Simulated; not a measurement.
In4As3N as one 8-atom ordering (Pm) on the wurtzite lattice, relaxed with r2SCAN. It is monoclinic, Pm (No. 6); conventional cell a = 6.740 Å, b = 4.100 Å, c = 7.157 Å, β = 90.4°, 24.72 Å³ an atom. N is surrounded by 4 In at 2.19–2.34 Å; As is surrounded by 4 In at 2.62–2.73 Å; As is surrounded by 4 In at 2.58–2.68 Å; As is surrounded by 4 In at 2.57–2.62 Å; In is surrounded by 1 N at 2.19 Å and 3 As at 2.60–2.61 Å; In is surrounded by 4 As at 2.57–2.62 Å; In is surrounded by 2 N at 2.34 Å and 2 As at 2.68–2.73 Å; In is surrounded by 1 N at 2.21 Å and 3 As at 2.62–2.65 Å.

```cif
data_structure
_symmetry_space_group_name_H-M 'Pm'
_symmetry_Int_Tables_number 6
_cell_length_a 6.7396
_cell_length_b 4.0999
_cell_length_c 7.1566
_cell_angle_alpha 90.000
_cell_angle_beta 90.390
_cell_angle_gamma 90.000
_cell_volume 197.74
loop_
_atom_site_label
_atom_site_type_symbol
_atom_site_symmetry_multiplicity
_atom_site_Wyckoff_symbol
_atom_site_fract_x
_atom_site_fract_y
_atom_site_fract_z
_atom_site_occupancy
N1 N 1 a 0.99342 0.00000 0.33342 1
As1 As 1 b 0.00360 0.50000 0.83924 1
As2 As 1 b 0.49681 0.50000 0.18144 1
As3 As 1 a 0.50710 0.00000 0.64806 1
In1 In 1 a 0.31786 0.00000 0.32991 1
In2 In 1 b 0.39194 0.50000 0.83474 1
In3 In 1 b 0.89351 0.50000 0.20505 1
In4 In 1 a 0.89577 0.00000 0.62814 1
```

3 runs of a plane-wave code on this cell differ in the functional (and in the settings that go with it). Levels are in eV from each run's valence top; v1 is the last filled band, c1 the first empty one.

Run A, mean stress 0.0 GPa (compression positive):

| point | v5 | v3 | v1 | c1 | c2 | c3 |
| --- | --- | --- | --- | --- | --- | --- |
| Γ | -1.53 | -0.68 | -0.14 | 0.13 | 1.57 | 2.23 |
| Z | -3.55 | -2.24 | -1.82 | 2.52 | 2.86 | 3.04 |
| D | -2.64 | -2.13 | -1.16 | 1.59 | 1.65 | 2.36 |

Run B, mean stress +2.3 GPa (compression positive):

| point | v5 | v3 | v1 | c1 | c2 | c3 |
| --- | --- | --- | --- | --- | --- | --- |
| Γ | -1.46 | -0.62 | -0.11 | 0.15 | 1.18 | 1.94 |
| Z | -3.42 | -2.15 | -1.74 | 2.24 | 2.59 | 2.81 |
| D | -2.51 | -2.05 | -1.09 | 1.37 | 1.39 | 2.02 |

Run C, mean stress -0.1 GPa (compression positive):

| point | v5 | v3 | v1 | c1 | c2 | c3 |
| --- | --- | --- | --- | --- | --- | --- |
| Γ | -1.69 | -0.75 | -0.21 | 0.15 | 1.85 | 2.55 |
| Z | -3.79 | -2.39 | -1.93 | 3.02 | 3.34 | 3.36 |
| D | -2.80 | -2.26 | -1.28 | 1.96 | 1.97 | 2.72 |

**Question.** Match the runs to PBE, r2SCAN, HSE06.

**Answer.** A is r2SCAN, B is PBE, C is HSE06. In order of the gap: PBE none (overlap 0.06), r2SCAN none (overlap 0.02), HSE06 0.14 eV.

No spin polarisation. The prototype was imposed, so other structures may be more stable.

Spin-orbit coupling is left out, which matters wherever the heavy atoms make up the band edges.

The program warns that its thresholds are loose for a hybrid's stress.

Where bands overlap, v1 and c1 are numbered by the electron count and aren't everywhere filled or empty.

Gaps or overlaps of about a tenth of an eV are at the limit of these meshes: between the points read a gap can be smaller or closed.

The meshes of the hybrids are coarse, so their gaps aren't converged to the digits shown.

Wall times with 8 atoms in the input: r2SCAN single point, 43 s on 2 threads; PBE band structure, 43 s on 2 threads; HSE06 single point, 2 min on one NVIDIA H100 GPU, with 2 threads; r2SCAN relaxation, 2.7 min on 2 threads; PBE relaxation, 2.9 min on 2 threads. They ran on 2 threads of AMD EPYC 7R13 (Zen 3), plus one NVIDIA H100 GPU for one of the runs. Launch command of the longest: `dft run input.yaml --threads 2 --pin off --max-ram 29491MiB --backend cpu --events-out ev --progress --plain --runs-dir out`. The times give a sense of scale, and aren't a controlled comparison. The hosts were shared with other jobs. The program was a development build.
